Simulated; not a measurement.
Level of theory: DFT PBE, scalar-relativistic, plane waves, PAW. All cells share a 420 eV cutoff and Γ-centred k meshes spaced about 0.3 Å⁻¹ or finer (0.25 for metals, 2π included). Collinear spin in cells that started with moments and kept them past the coarse steps, no spin elsewhere.

These are static total energies at zero pressure. All come from trial cells, and lower structures may exist.

Question: These unrelaxed guesses for Ca2Zr2Sn3Te2 are each relaxed within their symmetry. Order them by the energy at which they end, lowest first.
A.

Space group P6mm (No. 183). a = 5.644 Å, b = 5.644 Å, c = 10.290 Å, α = 90.00°, β = 90.00°, γ = 120.00°
| atom | site | symmetry | x | y | z |
| --- | --- | --- | --- | --- | --- |
| Ca | 1a | 6mm | 0.0000 | 0.0000 | 0.1150 |
| Ca | 1a | 6mm | 0.0000 | 0.0000 | 0.7062 |
| Zr | 2b | 3m. | 0.3333 | 0.6667 | 0.4400 |
| Sn | 2b | 3m. | 0.3333 | 0.6667 | 0.7063 |
| Sn | 1a | 6mm | 0.0000 | 0.0000 | 0.3541 |
| Te | 2b | 3m. | 0.3333 | 0.6667 | 0.0586 |

B.

Space group R-3m:H (No. 166). a = 7.293 Å, b = 7.293 Å, c = 18.287 Å, α = 90.00°, β = 90.00°, γ = 120.00°
| atom | site | symmetry | x | y | z |
| --- | --- | --- | --- | --- | --- |
| Ca | 3b | -3m | 0.3333 | 0.6667 | 0.1667 |
| Ca | 3a | -3m | 0.0000 | 0.0000 | 0.0000 |
| Zr | 6c | 3m | 0.0000 | 0.0000 | 0.1915 |
| Sn | 9d | .2/m | 0.8333 | 0.6667 | 0.1667 |
| Te | 6c | 3m | 0.3333 | 0.6667 | 0.3081 |

Answer: B (ends in R-3m, 0 meV/atom), A (ends in P6mm, 108 meV/atom).

Spin–orbit coupling, which can matter for Te, is left out. Cells relaxed within their symmetry can be saddle points. Some structure types and database cells were kept out of the candidates from the start, so a known form may be missing.

Timing: 4 of the runs behind this (PBE cell relaxation; inputs of 9 atoms) took 3.4 to 10 min of wall time each, on one thread of Arm Neoverse V1. Launch command: `dft run input.yaml --threads 1 --pin off --max-ram 2560MiB --backend cpu --events-out ev --progress --plain --runs-dir out`. The hosts were shared, so the times are rough. The program was a development build.
